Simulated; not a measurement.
Level of theory: DFT PBE, scalar-relativistic, plane waves, PAW, and for the lanthanide a 4f-in-core norm-conserving potential. All cells share a 690 eV cutoff and Γ-centred k meshes spaced at most about 0.3 Å⁻¹ (about 0.25 or finer for metals, 2π included). No spin polarisation.

Temperature and zero-point effects are left out.

Two relaxed structures of TmH2:

1.

```xyz
3
Lattice="0.0000 2.5366 2.5366 2.5366 0.0000 2.5366 2.5366 2.5366 0.0000" Properties=species:S:1:pos:R:3 pbc="T T T"
Tm    0.0000    0.0000    0.0000
H     1.2683    1.2683    1.2683
H     3.8049    3.8049    3.8049
```

2.

```xyz
6
Lattice="3.3958 0.0000 0.0000 0.0000 3.3958 0.0000 0.0000 0.0000 5.4373" Properties=species:S:1:pos:R:3 pbc="T T T"
Tm    0.0000    1.6979    4.0114
Tm    1.6979    0.0000    1.4259
H     0.0000    0.0000    0.0000
H     1.6979    1.6979    0.0000
H     0.0000    1.6979    1.8334
H     1.6979    0.0000    3.6038
```

Question: Which form is favoured at zero pressure, and by what margin per atom?

Answer: Cell 1 is lower, by 200 meV/atom. Cell 1 has the fluorite type, space group Fm-3m (No. 225), 10.9 Å³/atom and no gap on its mesh; cell 2 has the Cu2Sb type, space group P4/nmm (No. 129), 10.5 Å³/atom and no gap. Counting H atoms around Tm (those within 1.25 times the shortest such distance or 1.15 times the sum of covalent radii, 1.27 where that leaves under three; a plus sign parts nearer from farther groups), cell 1 has Tm 8 and cell 2 has Tm 5+4. The lower one is the more open, so pressure narrows the difference. Origin: cell 1, reached from a cell as deposited in COD, among other starts; cell 2, invented. Shaken at random and relaxed again, cell 1 came back. Shaken at random and relaxed again, cell 2 came back. Checks on cell 1: no imaginary mode at Γ (other wave vectors untested).

With hydrogen, zero-point motion can shift such differences by 10 meV/atom or more.

The lanthanide is trivalent by construction, without f bands, f moments or other valences.
